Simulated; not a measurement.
A generator proposed this cell of Mg₃GeN.

Space group P6/mmm (No. 191). a = 4.564 Å, b = 4.564 Å, c = 4.867 Å, α = 90.00°, β = 90.00°, γ = 120.00°
| atom | site | symmetry | x | y | z |
| --- | --- | --- | --- | --- | --- |
| Mg | 3f | mmm | 0.5000 | 0.0000 | 0.0000 |
| Ge | 1a | 6/mmm | 0.0000 | 0.0000 | 0.0000 |
| N | 1b | 6/mmm | 0.0000 | 0.0000 | 0.5000 |

The calculation used an electronic-structure code, DFT PBE, scalar-relativistic, plane waves, PAW. Plane waves to 420 eV, a k mesh through Γ of 6×6×4 on the computed 5-atom cell and Gaussian smearing (0.10 eV); no spin polarisation.

The zero of energy is the elements' standard structures at the same level (N₂ as a molecule); no fitted shifts are applied.

Q: Estimate its pressure, forces and energy as it stands.

A: The pressure is 43.2 GPa (the mean over three directions, positive in compression), the largest force is 0.00 eV/Å (symmetry fixes the atoms), and the energy is +2.64 eV/atom against the elements. The shortest distance is 2.28 Å.

Q: Is it a good guess?

A: A poor one: relaxing gains about 2.0 eV/atom (the start's value is from the coarse mesh, so the gain is rough) in 18 ionic steps and ends at +0.63 eV/atom on the finer mesh. The symmetry stays P6/mmm (No. 191). The volume per atom grows by 30.5 %, from 17.6 to 22.9 Å³. The shortest distance goes from 2.28 Å (Mg–Ge and Mg–Mg) to 1.89 Å (Ge–N). The ratio c/a of the conventional cell changes by a factor of 0.60. Conventional cell: a = 5.912 Å, c = 3.785 Å. Mg has 2 Ge at 2.96 Å, 4 Mg at 2.96 Å, 4 N at 3.51 Å and 2 Mg at 3.79 Å; around Ge lie 2 N at 1.89 Å and 6 Mg at 2.96 Å; N is surrounded by 2 Ge at 1.89 Å and 12 Mg at 3.51 Å.

The last run used a 6×6×10 mesh (in the run's order of axes) for its 5-atom cell and Gaussian smearing of 0.10 eV. The relaxation can't lower the symmetry of the start, and the grade says only how near the guess is to its own end. A structure relaxed within its symmetry needn't be a true minimum. Another cell of Mg3GeN relaxed alike, in Pm-3m, lies 1.05 eV/atom lower, so this cell isn't the stable form at this level.

Wall times with 5 atoms in the input, where recorded: PBE single point, 3.3 s; PBE cell relaxation (3 runs), 27 to 52 s each. They ran on one thread of Arm Neoverse V2. Launch command: `dft run input.yaml --threads 1 --pin off --max-ram 2560MiB --backend cpu --events-out ev --progress --plain --runs-dir out`. The times give a sense of scale, and aren't a controlled comparison. The hosts were shared with other jobs. The program was a development build.
